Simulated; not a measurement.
## PdBr2: from a first guess to the relaxed fluorite type

First guess:

```yaml
crystal:
  lattice:
    - [0.00000, 2.85180, 2.85180]
    - [2.85180, 0.00000, 2.85180]
    - [2.85180, 2.85180, 0.00000]
  atoms:
    - { symbol: Pd, position: [0.00000, 0.00000, 0.00000] }
    - { symbol: Br, position: [0.25000, 0.25000, 0.25000] }
    - { symbol: Br, position: [0.75000, 0.75000, 0.75000] }
```

All numbers below come from an electronic-structure code, DFT, PBE, PAW with the program's default frozen-core files, scalar-relativistic.

Cell and atoms relax within the symmetry of the start on a 12×12×12 k mesh with 0.03 eV Fermi–Dirac smearing.

The start is built from a prototype, known or not as a phase of this compound; the cutoff is 420 eV.

Spin polarisation is left out, and whether a magnetic state lies lower isn't shown here.

(1) What is the pressure of the first guess?

(2) What does it relax to?

(3) How much energy does the relaxation release?

Answers

(1) 73.0 GPa.

(2) a = 6.646 Å, b = 6.646 Å, c = 6.646 Å, α = 90.00°, β = 90.00°, γ = 90.00° (conventional cell), 24.46 Å³ per atom:
Space group Fm-3m (No. 225). a = 6.646 Å, b = 6.646 Å, c = 6.646 Å, α = 90.00°, β = 90.00°, γ = 90.00°
| atom | site | symmetry | x | y | z |
| --- | --- | --- | --- | --- | --- |
| Pd | 4a | m-3m | 0.0000 | 0.0000 | 0.0000 |
| Br | 8c | -43m | 0.2500 | 0.7500 | 0.7500 |

(3) 1299 meV/atom.

The run behind this (3 atoms in its input) took 46 s of wall time on one thread of Intel Xeon Platinum 8488C (Sapphire Rapids), with a peak memory of 0.46 GiB. Command: `dft run input.yaml --threads 1 --pin off --max-ram 3072MiB --backend cpu --events-out ev --progress --plain --runs-dir out`. The host was shared with other jobs. The program was a development build.
